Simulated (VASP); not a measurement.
Crystal: KGaH6.

```
K Ga H
1.0
     4.83172    0.00000    0.00000
     0.00000    4.83172    0.00000
     0.00000    0.00000    4.83172
K Ga H
1 1 6
Direct
  0.00000 0.00000 0.00000
  0.50000 0.50000 0.50000
  0.00000 0.50000 0.75198
  0.50000 0.24802 0.00000
  0.75198 0.00000 0.50000
  0.00000 0.50000 0.24802
  0.50000 0.75198 0.00000
  0.24802 0.00000 0.50000
```

The cell was built by a generator and needn't be a form met in nature.

The cell isn't the ideal one: species swapped into the Nb6PdRh type (Pm-3, No. 200).

```yaml
Program: VASP 6.6.1
Task: relaxation of cell and atoms
Functional: PBE
Potentials_or_basis: VASP PAW PBE potentials, release 64 (K_sv, Ga_d, H)
Cutoff: 600 eV
k_mesh: 4 × 4 × 4
Occupations: gaussian, width 0.1 eV
Spin: no spin polarisation
```

At the start: pressure -6.6 GPa; volume 14.10 Å³/atom.

**Question.** Where does the relaxation end?

**Answer.** Over 35 steps the energy falls by 912.5 meV/atom and the volume is 15.81 Å³/atom (+12.1 %); space group Pm-3 (No. 200, to 0.05 Å).

Step by step:
| step | energy change (eV) | largest force (eV/Å) | pressure (GPa) | volume (Å³) |
| --- | --- | --- | --- | --- |
| 1 | 0.0000 | 0.1140 | -6.59 | 112.80 |
| 2 | -0.3814 | 0.1049 | -6.55 | 103.59 |
| 3 | -1.2167 | 0.0912 | -3.17 | 78.99 |
| 4 | 2.3494 | 0.3233 | 60.76 | 42.11 |
| 5 | -1.2768 | 0.0654 | -1.74 | 75.01 |
| 6 | -1.2970 | 0.0550 | 0.36 | 70.95 |
| 7 | -1.2974 | 0.0574 | -0.06 | 71.67 |
| 8 | -1.2993 | 0.0708 | -0.05 | 71.69 |
| 9 | -1.3074 | 0.1126 | -0.01 | 71.76 |
| 10 | -1.3351 | 0.2022 | 0.11 | 71.91 |
| 11 | -1.4410 | 0.3989 | 0.46 | 72.22 |
| 12 | -1.9092 | 0.9516 | 1.87 | 72.82 |
| 13 | -4.2576 | 2.1869 | 5.86 | 74.04 |
| 14 | 125.8676 | 434.7111 | 173.17 | 76.51 |
| 15 | -4.4473 | 2.2026 | 6.25 | 74.09 |
| 16 | -4.5588 | 7.0499 | 23.34 | 75.29 |
| 17 | -5.2011 | 2.0200 | 8.19 | 74.38 |
| 18 | -5.9218 | 0.1451 | 13.32 | 74.83 |
| 19 | -5.9183 | 0.4077 | 14.34 | 74.90 |
| 20 | -5.9612 | 0.3136 | 13.83 | 75.36 |
| 21 | -6.0788 | 0.0436 | 12.35 | 76.76 |
| 22 | -6.2670 | 0.4435 | 9.67 | 79.62 |
| 23 | -6.4768 | 1.2328 | 5.30 | 85.54 |
| 24 | -6.3776 | 2.2397 | -0.50 | 98.25 |
| 25 | -6.5036 | 1.7228 | 2.57 | 90.43 |
| 26 | -6.6456 | 1.6051 | 2.20 | 92.86 |
| 27 | -6.9944 | 1.0995 | 1.51 | 100.40 |
| 28 | -7.2369 | 0.8996 | 1.78 | 116.69 |
| 29 | -7.2493 | 0.4049 | 1.61 | 113.44 |
| 30 | -7.2494 | 0.4865 | 1.64 | 114.00 |
| 31 | -7.2812 | 0.1750 | 0.88 | 117.80 |
| 32 | -7.2947 | 0.2326 | -0.05 | 123.33 |
| 33 | -7.2949 | 0.1905 | 0.05 | 122.72 |
| 34 | -7.2990 | 0.0794 | 0.02 | 124.77 |
| 35 | -7.2999 | 0.0150 | 0.01 | 126.45 |

Final structure:
```yaml
crystal:
  lattice:
    - [5.01925, 0.00000, 0.00000]
    - [0.00000, 5.01925, 0.00000]
    - [0.00000, 0.00000, 5.01925]
  atoms:
    - { symbol: K, position: [0.00000, 0.00000, 0.00000] }
    - { symbol: Ga, position: [0.50000, 0.50000, 0.50000] }
    - { symbol: H, position: [0.00000, 0.50000, 0.92229] }
    - { symbol: H, position: [0.50000, 0.07771, 0.00000] }
    - { symbol: H, position: [0.92229, 0.00000, 0.50000] }
    - { symbol: H, position: [0.00000, 0.50000, 0.07771] }
    - { symbol: H, position: [0.50000, 0.92229, 0.00000] }
    - { symbol: H, position: [0.07771, 0.00000, 0.50000] }
```

The PBE cell relaxation behind this (8 atoms in its input) needed 6.2 min of wall time on one MPI rank of Intel Xeon 6975P-C (Granite Rapids). The command was `mpirun -np 1 vasp_std > vasp.out`. The host was shared, so the time is rough.
